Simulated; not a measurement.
All numbers below come from DFT PBE, scalar-relativistic, plane waves, PAW. All cells share a 420 eV cutoff and Γ-centred k meshes spaced at most about 0.3 Å⁻¹ (about 0.25 or finer for metals, 2π included). No spin polarisation.

Temperature and zero-point effects are left out.

Compare these two cells of InGa₃Se₂, each relaxed at this level.

A.

```
In Ga Se
1.0
     4.90527    0.00000    0.00000
    -2.45264    4.24809    0.00000
     0.00000    0.00000   10.20317
In Ga Se
1 3 2
Direct
  0.00000 0.00000 0.00000
  0.33333 0.66667 0.50000
  0.66667 0.33333 0.50000
  0.00000 0.00000 0.50000
  0.00000 0.00000 0.25954
  0.00000 0.00000 0.74046
```

B.

```
In Ga Se
1.0
     6.19862    0.00000    0.00000
    -3.09931    5.36816    0.00000
     0.00000    0.00000    4.43603
In Ga Se
1 3 2
Direct
  0.00000 0.00000 0.00000
  0.50000 0.00000 0.50000
  0.50000 0.50000 0.50000
  0.00000 0.50000 0.50000
  0.33333 0.66667 0.00000
  0.66667 0.33333 0.00000
```

Question: Which is lower in energy, and by how much?

Answer: B is lower, by 176 meV/atom. A has space group P6/mmm (No. 191), 35.4 Å³/atom and no gap on its mesh; B has space group P6/mmm (No. 191), 24.6 Å³/atom and no gap. Counting Se atoms around Ga and In (those within 1.25 times the shortest such distance or 1.15 times the sum of covalent radii; the shortest distance is added where it is long for a bond; a slash parts the counts of unlike sites), A has In 2, Ga 2/6 from 3.7 Å and B has In 6 from 3.6 Å, Ga 4. The denser one is the lower, and pressure would at first widen the difference. In A, In is surrounded by 2 Se at 2.65 Å; around Ga on a site of symmetry -6m2 lie 6 Ga at 2.83 Å; Se is surrounded by 1 Ga at 2.45 Å and 1 In at 2.65 Å; 1 more site not described. In B, In has 6 Se at 3.58 Å and 12 Ga at 3.81 Å; Ga is surrounded by 4 Se at 2.85 Å, 4 Ga at 3.10 Å and 4 In at 3.81 Å; Se is surrounded by 6 Ga at 2.85 Å, 3 In at 3.58 Å and 3 Se at 3.58 Å. Both come from invented guesses.

Cells relaxed within their symmetry can be saddle points.
